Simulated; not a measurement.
# LiCl: what a guessed cell relaxes into

Aim: relax a trial structure of LiCl and see where it ends, then test the end with a random kick.

Method: DFT PBE, scalar-relativistic, plane waves, PAW.

**1. The system as given**

The structure is triclinic, space group P1 (No. 1). Conventional cell: a = 4.679 Å, b = 4.942 Å, c = 4.942 Å, α = 120.00°, β = 90.00°, γ = 90.00°. Around Li (site symmetry 1) lie 3 Cl at 2.14 to 2.15 Å and 1 Li at 2.14 Å. Li (site symmetry 1) is surrounded by 2 Cl at 2.14 to 2.15 Å and 2 Li at 2.14 to 2.15 Å. Around Li (site symmetry 1) lie 3 Cl at 2.14 to 2.15 Å and 1 Li at 2.15 Å. Around Cl (site symmetry 1) lie 3 Li at 2.14 to 2.15 Å and 1 Cl at 2.15 Å. Cl (site symmetry 1) is surrounded by 3 Li at 2.14 to 2.15 Å and 1 Cl at 2.14 Å. Cl (site symmetry 1) is surrounded by 2 Cl at 2.14 to 2.15 Å and 2 Li at 2.14 to 2.15 Å.

Structure file:

```cif
data_structure
_symmetry_space_group_name_H-M 'P 1'
_symmetry_Int_Tables_number 1
_cell_length_a 4.6792
_cell_length_b 4.9425
_cell_length_c 4.9425
_cell_angle_alpha 120.000
_cell_angle_beta 90.000
_cell_angle_gamma 90.000
_cell_volume 98.99
loop_
_atom_site_label
_atom_site_type_symbol
_atom_site_fract_x
_atom_site_fract_y
_atom_site_fract_z
_atom_site_occupancy
Li1 Li 0.58333 0.53192 0.76596 1
Li2 Li 0.91667 0.23404 0.76596 1
Li3 Li 0.08333 0.46808 0.23404 1
Cl1 Cl 0.25000 0.23404 0.46808 1
Cl2 Cl 0.75000 0.76596 0.53192 1
Cl3 Cl 0.41667 0.76596 0.23404 1
```

Recipe of the guess: 4-connected net, two elements spread over the vertices (P1, No. 1). The dimensions are guesses.

**2. Probe: one point on a coarse mesh**

Input file input.yaml:

```yaml
crystal:
  lattice:
    - [4.67919035, 0.0, 0.0]
    - [0.0, 4.9424914, 0.0]
    - [0.0, -2.4712457, 4.28032311]
  atoms:
    - { symbol: Li, position: [0.58333333, 0.53191895, 0.76595947] }
    - { symbol: Li, position: [0.91666667, 0.23404053, 0.76595947] }
    - { symbol: Li, position: [0.08333333, 0.46808105, 0.23404053] }
    - { symbol: Cl, position: [0.25, 0.23404053, 0.46808105] }
    - { symbol: Cl, position: [0.75, 0.76595947, 0.53191895] }
    - { symbol: Cl, position: [0.41666667, 0.76595947, 0.23404053] }
basis:
  ecutwfc: 420
kpoints:
  mp_grid: { grid: [4, 6, 6] }
hamiltonian:
  xc: pbe
scf:
  occupations: { method: gaussian, width: 0.1 }
  lower_state_search: "off"
output:
  forces: true
  stress: true
  eigenvalues: true
```

On the command line:

```console
> dft run input.yaml --threads 1 --pin off --max-ram 2560MiB --backend cpu --events-out ev --progress --plain --runs-dir out
```

The session goes on with these runs: coarse relaxation; another rough relaxation; final relaxation; kick test: the unmoved cell on a coarse mesh; random kick, then relaxation.

Before running it: what results should come out? Wanted: conventional cell; volume; energy over the elements; gap on the mesh.

The runs gave:

| quantity | value |
| --- | --- |
| symmetry at the end (tolerance 0.02 Å) | space group Fm-3m (No. 225) |
| conventional cell | a = 5.151 Å, b = 5.151 Å, c = 5.151 Å, α = 90.00°, β = 90.00°, γ = 90.00° |
| volume | 17.08 Å³/atom |
| energy over the elements (uncorrected; H, N, O, F and Cl as molecules) | -1.85 eV/atom |
| gap on the mesh | 6.26 eV |

The symmetry goes from space group P1 (No. 1) to space group Fm-3m (No. 225), and the volume per atom grows by 3.5 % from the first guess. A negative formation energy is needed for stability but isn't enough; other structures and compounds were not set against it here. The kicked cell came back to the same energy, so the end is stable against the distortions that fit this cell and this draw; modes that don't fit the cell aren't tested. Against the measured lattice constant a of LiCl, 5.13988 Å (298.15 K; a printed reference work, data compilation), the calculated 5.151 Å is off by +0.2 %. That is the cell relaxed with PBE. The calculation is for a static lattice.

**Sources of the measured values.**

From a printed reference work, data compilation, for a bulk crystal of LiCl at 298.15 K: lattice constant a 5.13988 Å.

Wall times, where recorded: PBE single point (2 runs, 6 to 8 atoms), 2.2 to 13 s each; PBE cell relaxation (4 runs, 2 to 8 atoms), 1.2 s to 9.6 min each. They ran on one thread of Arm Neoverse V1. The times give a sense of scale, and aren't a controlled comparison. The hosts were shared, so the times are rough. The program was a development build.
